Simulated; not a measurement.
# LaCu2Si2 (element-swapped structure): how the settings move a relaxation

Question: which choices in the input matter for LaCu2Si2 (element-swapped structure)?

Computed with an electronic-structure code (reference: DFT PBE, plane waves, PAW, scalar-relativistic, no spin polarisation, unless a step's input says otherwise).

2 further runs of the same task are left out: 2 that didn't finish.

### 1 The starting structure

The structure is tetragonal, space group I4/mmm (No. 139). Conventional cell: a = 4.136 Å, b = 4.136 Å, c = 10.018 Å, α = 90.00°, β = 90.00°, γ = 90.00°. La (site symmetry 4/mmm) is surrounded by 8 Si at 3.16 Å and 8 Cu at 3.25 Å. Cu (site symmetry -4m2) is surrounded by 4 Si at 2.44 Å. Around Si (site symmetry 4mm) lie 1 Si at 2.42 Å and 4 Cu at 2.44 Å and 4 La at 3.16 Å.

Structure file:

```cif
data_structure
_symmetry_space_group_name_H-M 'I4/mmm'
_symmetry_Int_Tables_number 139
_cell_length_a 4.1365
_cell_length_b 4.1365
_cell_length_c 10.0177
_cell_angle_alpha 90.000
_cell_angle_beta 90.000
_cell_angle_gamma 90.000
_cell_volume 171.41
loop_
_atom_site_label
_atom_site_type_symbol
_atom_site_symmetry_multiplicity
_atom_site_Wyckoff_symbol
_atom_site_fract_x
_atom_site_fract_y
_atom_site_fract_z
_atom_site_occupancy
La1 La 2 a 0.00000 0.00000 0.00000 1
Cu1 Cu 4 d 0.50000 0.00000 0.75000 1
Si1 Si 4 e 0.50000 0.50000 0.87939 1
```

### 2 Reference

File input.yaml:

```yaml
crystal:
  lattice:
    - [0.0, 4.136476, 0.0]
    - [4.136476, 0.0, 0.0]
    - [2.068238, 2.068238, -5.008856]
  atoms:
    - { symbol: La, position: [0.0, 0.0, 0.0] }
    - { symbol: Cu, position: [0.75, 0.25, 0.5] }
    - { symbol: Cu, position: [0.25, 0.75, 0.5] }
    - { symbol: Si, position: [0.37939, 0.37939, 0.24122] }
    - { symbol: Si, position: [0.62061, 0.62061, 0.75878] }
  symmetry: { tolerance: 0.0003 }
kpoints:
  mp_grid: { grid: [5, 5, 5], shift: [0, 0, 0] }
magnetization:
  spin_polarized: false
scf:
  occupations: { method: fermi_dirac }
hamiltonian:
  pseudopotentials: { kind: paw }
  xc: pbe
basis:
  ecutwfc: 420
output:
  forces: true
  stress: true
  eigenvalues: true
relax:
  max_steps: 40
  cell: {}
```

Started as:

```sh
$ dft run input.yaml --threads 1 --pin off --max-ram 2560MiB --backend cpu --events-out ev --progress --plain --runs-dir out
```

What it wrote, shortened:

```text
Warning: RAYON_NUM_THREADS=1 ignored (pool sized by the plan → 1); use --threads N
[...]
Pseudopotentials: kind: paw
Pseudopotential: La, paw, valence charge 11, recommended cutoff 420 eV (normal), La.paw
Pseudopotential: Cu, paw, valence charge 19, recommended cutoff 420 eV (normal), Cu.paw
Pseudopotential: Si, paw, valence charge 4, recommended cutoff 420 eV (normal), Si.paw
Functional definition: PBE
[...]
Crystal: 5 atoms, lattice volume = 85.704 Å³
Basis set: ecut = 420 eV, 1677 PW (Γ), exchange–correlation on 60×60×80 points (8 copies of the dense FFT grid, shifted against one another)
Bands: 35, of which v1, the nominal top of the filled ones, is band 29 counted from 1 (28 counted from 0)
Symmetry: 16 space group operations
Space group: I4/mmm (ITA 139), of the structure as read, at distance tolerance 1.3e-3 Å
k-points: 18 of 125
[...]
SCF iter   1: F=—  HF=-20775.040886 eV  |F-HF|=—  |Δ(HF+E_count)|=         —  Δρ=1.48e-3  dr2=1.53e-3  ethr=1.77e-3  ⟨swp⟩=5.6  Hψ=2458  notcnv=0
[...]
relax step   1: F+E_penalty+E_count = -20775.04058766 eV  Δ(F+E_penalty+E_count) = +0.000e0 eV  max|allowed force component| = 2.711e-1 eV/Å  Δτ_max = 0.0000 Å  P = +0.619 GPa  Ω = 85.704 Å³  (8 SCF iters, dr2 threshold 1.00e-7 eV, accepted)
[...]
SCF converged after 6 iterations
Free energy (F): -20775.050542 eV
[...]
E sigma→0 (E₀):  -20775.021362 eV
Entropy (-TS):   -0.058360 eV (-11.672 meV/atom)
Fermi energy:    12.590774 eV
[...]
--- Forces (eV/Å), atoms counted from 1 ---
  atom   1  La    -0.00000000    -0.00000000     0.00000000
  atom   2  Cu     0.00000000     0.00000000     0.00000000
  atom   3  Cu     0.00000000     0.00000000    -0.00000000
  atom   4  Si     0.00000000     0.00000000    -0.00080228
  atom   5  Si     0.00000000     0.00000000     0.00080228
[...]
--- Stress (GPa, compression-positive) ---
       -0.004103       0.000000       0.000000
        0.000000      -0.004103       0.000000
        0.000000       0.000000       0.009185
  P = ⅓ Tr σ = 0.0003 GPa (0.003 kbar)
--- Band table (eV; the first three rows and the last of 18) ---
[...]
--- Relaxed structure (4 steps of the walk, 4 accepted, 1 SCFs on fresh bases) ---
  F+E_penalty+E_count = -20775.05054182 eV   max|allowed force component| = 8.023e-4 eV/Å   (the final SCF, on the basis selected at the relaxed cell)
  cell:  # Å, volume = 86.2092 Å³
    - [0.0, 4.165372805281597, 0.0]
    - [4.165372805281597, 0.0, 0.0]
    - [2.0826864026407983, 2.0826864026407983, -4.968732947734306]
  atoms:
    - { symbol: La, position: [1.6004889630282208e-36, 6.474705350432349e-36, 0.0] }
    - { symbol: Cu, position: [0.75, 0.25, 0.49999999999999994] }
    - { symbol: Cu, position: [0.25, 0.75, 0.49999999999999994] }
    - { symbol: Si, position: [0.3767261192414075, 0.3767261192414075, 0.24654776151718502] }
    - { symbol: Si, position: [0.6232738807585926, 0.6232738807585926, 0.7534522384828148] }
```

Run time: 20 s. Hardware: 1 thread of Arm Neoverse V2, shared host; peak memory 0.4 GiB.

### 3 Variant: starting moments, spin_polarized true, chi_scale 0.3

File input.yaml:

```yaml
crystal:
  lattice:
    - [0.0, 4.136476, 0.0]
    - [4.136476, 0.0, 0.0]
    - [2.068238, 2.068238, -5.008856]
  atoms:
    - { symbol: La, position: [0.0, 0.0, 0.0], spin: 3.0 }
    - { symbol: Cu, position: [0.75, 0.25, 0.5], spin: 3.0 }
    - { symbol: Cu, position: [0.25, 0.75, 0.5], spin: 3.0 }
    - { symbol: Si, position: [0.37939, 0.37939, 0.24122], spin: 1.0 }
    - { symbol: Si, position: [0.62061, 0.62061, 0.75878], spin: 3.0 }
  symmetry: { tolerance: 0.0003 }
kpoints:
  mp_grid: { grid: [5, 5, 5], shift: [0, 0, 0] }
magnetization:
  spin_polarized: true
scf:
  occupations: { method: fermi_dirac }
  initial_density: { chi_scale: 0.3 }
hamiltonian:
  pseudopotentials: { kind: paw }
  xc: pbe
basis:
  ecutwfc: 420
output:
  forces: true
  stress: true
  eigenvalues: true
relax:
  max_steps: 40
  cell: {}
```

Started as:

```sh
$ dft run input.yaml --threads 1 --pin off --max-ram 2560MiB --backend cpu --events-out ev --progress --plain --runs-dir out
```

What it wrote, shortened:

```text
Warning: where an SCF of this run starts from atoms to list the orders of its open shells, La (site 0, from 0) starts with 0.13 μB on its 4f shell and 0.87 μB on its 5d shell, in the place of the 3.00 μB that the deck gives it: its open shells can hold no more by Hund's first rule. To [...]
Warning: RAYON_NUM_THREADS=1 ignored (pool sized by the plan → 1); use --threads N
[...]
[... 5 set-up lines as earlier in the session ...]
[...]
Crystal: 5 atoms, lattice volume = 85.704 Å³
Basis set: ecut = 420 eV, 1677 PW (Γ), exchange–correlation on 60×60×80 points (8 copies of the dense FFT grid, shifted against one another)
Bands: 42, of which v1, the nominal top of the filled ones, is band 29 counted from 1 (28 counted from 0)
Symmetry: 8 space group operations
Space group: I4mm (ITA 107), of the structure as read, at distance tolerance 1.3e-3 Å
[...]
WARN: the starting moments were not kept: the SCF closed with an absolute magnetisation of 2.9e-8 μB, where they sum to 13 μB in size (5 sites). That is at most 0.1 of that sum. Measured as dr2_m measures the in/out step, that magnetisation stands 6.6e-17 eV from none, at or under the [...]
  atom   3  Cu     0.00000000     0.00000000     0.00000000
  atom   4  Si     0.00000000     0.00000000    -0.00119592
  atom   5  Si    -0.00000000     0.00000000     0.00119620
[...]
--- Stress (GPa, compression-positive) ---
       -0.002583       0.000000       0.000000
        0.000000      -0.002583       0.000000
        0.000000      -0.000000       0.010564
  P = ⅓ Tr σ = 0.0018 GPa (0.018 kbar)
--- Band table (eV; the first three rows and the last of 36) ---
[...]
--- Relaxed structure (4 steps of the walk, 4 accepted, 1 SCFs on fresh bases) ---
  F+E_penalty+E_count = -20775.05054213 eV   max|allowed force component| = 1.196e-3 eV/Å   (the final SCF, on the basis selected at the relaxed cell)
  cell:  # Å, volume = 86.2079 Å³
    - [0.0, 4.165336777105469, 1.8069153466449215e-34]
    - [4.165336777105469, 0.0, 1.6262238119804294e-32]
    - [2.0826683885527344, 2.0826683885527344, -4.968747143161928]
  atoms:
    - { symbol: La, position: [4.129474796981319e-9, 4.129474796981319e-9, -8.258949593962637e-9] }
    - { symbol: Cu, position: [0.7500000001374644, 0.2500000001374645, 0.499999999725071] }
    - { symbol: Cu, position: [0.2500000001374645, 0.7500000001374644, 0.499999999725071] }
    - { symbol: Si, position: [0.37672980146778257, 0.37672980146778257, 0.24654039706443473] }
    - { symbol: Si, position: [0.6232701941278136, 0.6232701941278136, 0.7534596117443727] }
```

Run time: 1.8 min. Hardware: 1 thread of Arm Neoverse V2, shared host; peak memory 0.42 GiB.

With the changed spin polarisation and start the energy stays within 0.5 meV/atom: no moment survives, so both runs end on the same non-magnetic state.

### 4 Variant: dr2_threshold 1.0e-09, scf.algorithm direct_min, xc_grid 2

Changes to input.yaml since step 2:

```diff
@@ -18,2 +18,4 @@
   occupations: { method: fermi_dirac }
+  convergence: { dr2_threshold: 1.0e-09 }
+  algorithm: direct_min
 hamiltonian:
@@ -23,2 +25,3 @@
   ecutwfc: 420
+  xc_grid: 2
 output:
@@ -27,2 +30,6 @@
   eigenvalues: true
+  write_density: true
+  write_potential: true
+  elf: true
+  volumetric_format: npy
 relax:
```

Started as:

```sh
$ dft run input.yaml --threads 1 --pin off --max-ram 2560MiB --backend cpu --events-out ev --progress --plain --runs-dir out
```

What it wrote, shortened:

```text
Warning: relax.cell: scf.convergence.dr2_threshold = 1e-9 eV is looser than the 5e-10 eV advised for a relaxation that steers and ends on the stress (1e-10 eV for each atom of the cell: 5). What an SCF threshold leaves in a stress goes as its square root, and in the free energy as the [...]
Warning: RAYON_NUM_THREADS=1 ignored (pool sized by the plan → 1); use --threads N
[...]
[... 5 set-up lines as earlier in the session ...]
[...]
Crystal: 5 atoms, lattice volume = 85.704 Å³
Basis set: ecut = 420 eV, 1677 PW (Γ), exchange–correlation on 60×60×80 points (8 copies of the dense FFT grid, shifted against one another)
Bands: 35, of which v1, the nominal top of the filled ones, is band 29 counted from 1 (28 counted from 0)
[... 1 set-up line as earlier in the session ...]
[...]
  atom   4  Si     0.00000000     0.00000000    -0.00121338
  atom   5  Si     0.00000000     0.00000000     0.00121338
[...]
--- Stress (GPa, compression-positive) ---
       -0.001991       0.000000       0.000000
        0.000000      -0.001991       0.000000
        0.000000       0.000000       0.011031
  P = ⅓ Tr σ = 0.0023 GPa (0.023 kbar)
--- Band table (eV; the first three rows and the last of 18) ---
[...]
--- Relaxed structure (4 steps of the walk, 4 accepted, 1 SCFs on fresh bases) ---
  F+E_penalty+E_count = -20775.05054225 eV   max|allowed force component| = 1.213e-3 eV/Å   (the final SCF, on the basis selected at the relaxed cell)
  cell:  # Å, volume = 86.2075 Å³
    - [0.0, 4.165327343688086, 0.0]
    - [4.165327343688086, 0.0, 0.0]
    - [2.082663671844043, 2.082663671844043, -4.9687443725932425]
  atoms:
    - { symbol: La, position: [7.202200333626993e-36, -4.655967892445733e-36, 0.0] }
    - { symbol: Cu, position: [0.7499999999999999, 0.24999999999999997, 0.49999999999999994] }
    - { symbol: Cu, position: [0.24999999999999997, 0.7499999999999999, 0.49999999999999994] }
    - { symbol: Si, position: [0.37672999836746257, 0.37672999836746257, 0.2465400032650747] }
    - { symbol: Si, position: [0.6232700016325373, 0.6232700016325373, 0.7534599967349251] }
```

Wall time 80 s (1 thread of Arm Neoverse V2, shared host); peak memory 0.47 GiB.

Same state: the changed convergence setting and solver leaves the energy within 0.5 meV/atom.

### 5 Comparison

```
                                                          run     ending  energy change  pressure (GPa)  gap (eV)  force (eV/Å)  cycles     time
                                                    reference  converged              0             0.0      0.00          0.00      32     20 s
      1: starting moments, spin_polarized true, chi_scale 0.3  converged   0.0 meV/atom             0.0      0.00          0.00      48  1.8 min
2: dr2_threshold 1.0e-09, scf.algorithm direct_min, xc_grid 2  converged   0.0 meV/atom             0.0      0.00          0.00      29     80 s
```

Times don't compare one to one where runs were asked for different outputs or read a saved state (see the inputs); cycles may leave out searches for a lower state.

**Reading.** Of the converged runs whose energies compare with the reference's, none moves it noticeably.

Caveats on the reference run: its mesh is coarse for a cell with so small a gap or none.
